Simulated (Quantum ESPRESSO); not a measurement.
# SiTe in Quantum ESPRESSO: the effect of functional

Crystal: SiTe.

```xyz
2
Lattice="3.7680 0.0000 0.0000 0.0000 3.7680 0.0000 0.0000 0.0000 3.7680" Properties=species:S:1:pos:R:3 pbc="T T T"
Si    0.0000    0.0000    0.0000
Te    1.8840    1.8840    1.8840
```

The cell was built by a generator and needn't be a form met in nature.

Alike in all runs:

- Program: Quantum ESPRESSO 7.5
- Task: phonons
- Cutoff: 612 eV
- Density cutoff: 4898 eV
- k mesh: 4 × 4 × 4, shifted
- Occupations: fermi-dirac, width 0.05 eV
- Spin: no spin polarisation

Each run relaxes the cell or the atoms first.

Q: One run gave: relaxed volume 21.73 Å³/atom; highest phonon frequency -1 cm⁻¹. Which functional did it use?
A. LDA
B. PBE
C. PBEsol

A: B.

| functional | potentials or basis | relaxed volume (Å³/atom) | highest phonon frequency (cm⁻¹) |
| --- | --- | --- | --- |
| LDA | GBRV 1.5 LDA | 20.67 | -6 |
| PBE | GBRV 1.5 PBE | 21.73 | -1 |
| PBEsol | GBRV 1.5 PBEsol | 20.85 | -6 |

Caveats: all runs use coarse meshes; the mesh is thin for the phonons of a metal; some modes are imaginary; the volume moved by over 15 % at a fixed basis, so the end points are rough.

Not every run made on this cell is shown here.

Wall-clock times: PBEsol phonon run, 74 s; PBE phonon run, 80 s; LDA phonon run, 82 s. They ran on one thread of Intel Xeon at 2.3 GHz. This isn't a like-for-like benchmark. The hosts were shared, so the times are rough.
